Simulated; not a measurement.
An input:

```yaml
crystal:
  lattice:
    - [2.6200526489, 0.0, 0.0]
    - [-1.3100263245, 2.2690321532, 0.0]
    - [0.0, 0.0, 8.5495696465]
  atoms:
    - { symbol: Cu, position: [0.0, 1.0, 0.0] }
    - { symbol: Cu, position: [0.0, 0.0, 0.5] }
    - { symbol: Cu, position: [0.3333333333, 0.6666666667, 0.25] }
    - { symbol: Cu, position: [0.6666666667, 0.3333333333, 0.75] }
hamiltonian:
  xc: blyp
  pseudopotentials:
    kind: paw
    paw:
      Cu: "pseudopotentials/Cu.paw"
basis:
  ecutwfc: 420
  fft_grid_basis: typed
kpoints:
  mp_grid: { grid: [18, 18, 5], shift: [0, 0, 0] }
magnetization:
  spin_polarized: false
scf:
  occupations: { method: fermi_dirac, width: 0.1 }
```

Terminal output

```
Engine: dft, aarch64-unknown-linux-gnu
Pseudopotentials: kind: paw
Pseudopotential: Cu, paw, valence charge 19, recommended cutoff 420 eV (normal) 
Functional definition: BLYP
  parameter beta = 0.0042
  parameter a = 0.04918
  parameter b = 0.132
  parameter c = 0.2533
  parameter d = 0.349
  exchange = b88_x(beta = beta)
  correlation = lyp_c(a = a, b = b, c = c, d = d)
Crystal: 4 atoms, lattice volume = 50.827 Å³
Basis set: ecut = 420 eV, 1019 PW (Γ), exchange–correlation on 36×36×120 points (8 copies of the dense FFT grid, shifted against one another)
Bands: 43, of which v1, the nominal top of the filled ones, is band 38 counted from 1 (37 counted from 0)
Symmetry: 24 space group operations
Space group: P63/mmc (ITA 194), of the structure as read, at distance tolerance 3.7e-5 Å
k-points: 111 of 1620
Non-local potential: Cu, projectors of the file, l = 0: 3, l = 1: 2, l = 2: 3, l = 3: 1
PAW form: soft (Blöchl's): semilocal exchange-correlation on the pseudo side does not see the compensation charge
PAW frozen core: Cu, regenerated for the run's functional, and the local potential with it (the file was generated under x = pbe(κ = 0.804, μ = 0.2195149727645171), c = pbe(β = 0.06672455060314922))
PAW one-centre angular grid: Cu, 590 points (default); XC on 64 Gauss nodes
Initial density: superposition of atomic densities (neutral atoms: chi_scale 0, normalization atom), corrected by the library's trained network
Initial wavefunctions: pseudopotential atomic-orbital guess
Functional: x = b88, c = lyp
SCF iter   1: F=—  HF=-26536.750108 eV  |F-HF|=—  |Δ(HF+E_count)|=         —  Δρ=1.82e-2  dr2=1.22e-1  ethr=1.77e-3  ⟨swp⟩=4.9  Hψ=14173  notcnv=0
SCF iter   2: F=—  HF=-26536.735079 eV  |F-HF|=—  |Δ(HF+E_count)|=   1.50e-2  Δρ=5.78e-3  dr2=1.63e-2  ethr=1.61e-4  ⟨swp⟩=2.7  Hψ=8248  notcnv=0  defer=9
SCF iter   3: F=—  HF=-26536.732032 eV  |F-HF|=—  |Δ(HF+E_count)|=   3.05e-3  Δρ=4.38e-3  dr2=8.99e-3  ethr=2.14e-5  ⟨swp⟩=2.0  Hψ=7028  notcnv=0  defer=9
SCF iter   4: F=—  HF=-26536.730993 eV  |F-HF|=—  |Δ(HF+E_count)|=   1.04e-3  Δρ=1.07e-3  dr2=3.07e-4  ethr=1.18e-5  ⟨swp⟩=2.0  Hψ=5949  notcnv=0  defer=9
SCF iter   5: F=—  HF=-26536.731420 eV  |F-HF|=—  |Δ(HF+E_count)|=   4.27e-4  Δρ=3.10e-4  dr2=3.98e-5  ethr=4.04e-7  ⟨swp⟩=2.0  Hψ=7224  notcnv=0  defer=9
SCF iter   6: F=—  HF=-26536.731458 eV  |F-HF|=—  |Δ(HF+E_count)|=   3.79e-5  Δρ=1.91e-4  dr2=1.12e-5  ethr=5.24e-8  ⟨swp⟩=2.0  Hψ=7221  notcnv=0  defer=9
SCF iter   7: F=—  HF=-26536.731457 eV  |F-HF|=—  |Δ(HF+E_count)|=   1.34e-6  Δρ=5.42e-5  dr2=1.08e-6  ethr=1.47e-8  ⟨swp⟩=2.0  Hψ=7065  notcnv=0  defer=9
SCF iter   8: F=—  HF=-26536.731457 eV  |F-HF|=—  |Δ(HF+E_count)|=   7.34e-7  Δρ=1.79e-5  dr2=1.29e-7  ethr=1.43e-9  ⟨swp⟩=2.0  Hψ=7006  notcnv=0  defer=9
SCF iter   9: F=-26536.731457 eV  HF=-26536.731457 eV  |F-HF|=1.62e-9  |Δ(HF+E_count)|=   6.09e-8  Δρ=2.14e-6  dr2=1.65e-9  ethr=1.32e-10  ⟨swp⟩=2.2  Hψ=9624  notcnv=0
SCF 1 converged in 9 iterations: F = -26536.731457 eV  dr2 = 1.65e-9
SCF converged after 9 iterations
Free energy (F): -26536.731457 eV
Harris-Foulkes:  -26536.731457 eV  (|F-HF|=1.62e-9)
Internal energy: -26536.688133 eV  (E = F + TS)
E sigma→0 (E₀):  -26536.709795 eV
Entropy (-TS):   -0.043324 eV (-10.831 meV/atom)
Fermi energy:    15.704569 eV
--- Per-component energies (eV) ---
  E_band       = -1503.783237
  E_kinetic    = 1200.279270
  E_local      = -16736.079914  (includes V_loc(G=0)·N_el)
  E_nonlocal   = 1544.125186
  E_hartree    = 7377.042232
  E_xc         = -351.425220
  E_vxc        = -452.007811  (∫ρ·V_xc dr)
  E_paw        = -6702.715394  (= ΣΔE_a)
  E_vpaw       = -1814.186395  (= ΣTr[D̂ρ^β])
  E_aug_tail   = 0.000865  (compensation charges beyond the density's cutoff)
  E_ewald      = -12867.917035
  E_core_change = 0.001877  (= ΣΔE_core)
  E_smearing   = -0.043324  (= −TS)
  E_closure    = 0.000000  (closes the sum)
  Σ components = -26536.731457   (vs F -26536.731457, Δ=0.00e0)
```

Time and hardware: the run behind this (4 atoms in its input) took 4.1 s on 2 threads of Arm Neoverse V2. The host was shared, and the program was a development build.
